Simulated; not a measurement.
Input

```yaml
crystal:
  lattice:
    - [3.0813274803, 0.0, 0.0]
    - [-1.5406637401, 2.6685078753, 0.0]
    - [0.0, 0.0, 6.1010049074]
  atoms:
    - { symbol: Cd, position: [0.3333333333, 0.6666666667, 0.25] }
    - { symbol: Cd, position: [0.6666666667, 0.3333333333, 0.75] }
hamiltonian:
  xc: revpbe
  pseudopotentials:
    kind: paw
    paw:
      Cd: "pseudopotentials/Cd.paw"
basis:
  ecutwfc: 420
  fft_grid_basis: typed
kpoints:
  mp_grid: { grid: [19, 19, 9], shift: [0, 0, 0] }
magnetization:
  spin_polarized: false
scf:
  occupations: { method: fermi_dirac, width: 0.1 }
output:
  stress: true
```

Output

```
Engine: dft, x86_64-unknown-linux-gnu
Pseudopotentials: kind: paw
Pseudopotential: Cd, paw, valence charge 20, recommended cutoff 420 eV (normal) 
Functional definition: revPBE
  parameter kappa = 1.245
  parameter beta = 0.06672455060314922
  exchange = pbe_x(kappa = kappa, mu = beta*pi^2/3)
  correlation = pbe_c(beta = beta)
Crystal: 2 atoms, lattice volume = 50.166 Å³
Basis set: ecut = 420 eV, 981 PW (Γ)
Bands: 24, of which v1, the nominal top of the filled ones, is band 20 counted from 1 (19 counted from 0)
Symmetry: 24 space group operations
Space group: P63/mmc (ITA 194), of the structure as read, at distance tolerance 3.7e-5 Å
k-points: 200 of 3249
Non-local potential: Cd, projectors of the file, l = 0: 3, l = 1: 2, l = 2: 2, l = 3: 1
PAW form: soft (Blöchl's): semilocal exchange-correlation on the pseudo side does not see the compensation charge
PAW frozen core: Cd, regenerated for the run's functional, and the local potential with it (the file was generated under x = pbe(κ = 0.804, μ = 0.2195149727645171), c = pbe(β = 0.06672455060314922))
PAW one-centre angular grid: Cd, 590 points (default); XC on 64 Gauss nodes
Initial density: superposition of atomic densities (neutral atoms: chi_scale 0, normalization atom), corrected by the library's trained network
Initial wavefunctions: pseudopotential atomic-orbital guess
Functional: x = revpbe(κ = 1.245, μ = 0.2195149727645171), c = pbe(β = 0.06672455060314922)
SCF iter   1: F=—  HF=-16520.629071 eV  |F-HF|=—  |Δ(HF+E_count)|=         —  Δρ=3.07e-3  dr2=3.22e-3  ethr=1.77e-3  ⟨swp⟩=5.7  Hψ=18341  notcnv=0
SCF iter   2: F=—  HF=-16520.628880 eV  |F-HF|=—  |Δ(HF+E_count)|=   1.91e-4  Δρ=1.16e-3  dr2=4.55e-4  ethr=8.04e-6  ⟨swp⟩=2.4  Hψ=9406  notcnv=0
SCF iter   3: F=—  HF=-16520.628956 eV  |F-HF|=—  |Δ(HF+E_count)|=   7.62e-5  Δρ=4.45e-4  dr2=8.43e-5  ethr=1.14e-6  ⟨swp⟩=2.0  Hψ=7115  notcnv=0
SCF iter   4: F=—  HF=-16520.628999 eV  |F-HF|=—  |Δ(HF+E_count)|=   4.24e-5  Δρ=9.35e-5  dr2=6.83e-6  ethr=2.11e-7  ⟨swp⟩=2.0  Hψ=5224  notcnv=0
SCF iter   5: F=—  HF=-16520.628999 eV  |F-HF|=—  |Δ(HF+E_count)|=   1.42e-7  Δρ=1.91e-5  dr2=1.43e-7  ethr=1.71e-8  ⟨swp⟩=2.0  Hψ=7113  notcnv=0
SCF iter   6: F=-16520.628999 eV  HF=-16520.628999 eV  |F-HF|=5.71e-9  |Δ(HF+E_count)|=   6.77e-8  Δρ=4.78e-6  dr2=1.32e-8  ethr=2.50e-10  ⟨swp⟩=3.9  Hψ=14098  notcnv=0
SCF 1 converged in 6 iterations: F = -16520.628999 eV  dr2 = 1.32e-8
SCF converged after 6 iterations
Free energy (F): -16520.628999 eV
Harris-Foulkes:  -16520.628999 eV  (|F-HF|=5.71e-9)
Internal energy: -16520.605968 eV  (E = F + TS)
E sigma→0 (E₀):  -16520.617484 eV
Entropy (-TS):   -0.023031 eV (-11.515 meV/atom)
Fermi energy:    12.169945 eV
--- Per-component energies (eV) ---
  E_band       = -880.669097
  E_kinetic    = 1008.020908
  E_local      = -6397.599512  (includes V_loc(G=0)·N_el)
  E_nonlocal   = 62.842564
  E_hartree    = 2982.989238
  E_xc         = -353.552902
  E_vxc        = -442.655689  (∫ρ·V_xc dr)
  E_paw        = -8176.345418  (= ΣΔE_a)
  E_vpaw       = -1077.255968  (= ΣTr[D̂ρ^β])
  E_aug_tail   = 0.000028  (compensation charges beyond the density's cutoff)
  E_ewald      = -5646.799913
  E_core_change = -0.160961  (= ΣΔE_core)
  E_smearing   = -0.023031  (= −TS)
  E_closure    = 0.000000  (closes the sum)
  Σ components = -16520.628999   (vs F -16520.628999, Δ=0.00e0)
--- Stress (GPa, compression-positive) ---
       -1.167752      -0.000000       0.000000
       -0.000000      -1.167752       0.000000
        0.000000       0.000000      -1.139597
  P = ⅓ Tr σ = -1.1584 GPa (-11.584 kbar)
```

The revPBE equation of state behind this (2 atoms in its input) took 9.3 s on 2 threads (processor not recorded). The program was a development build.
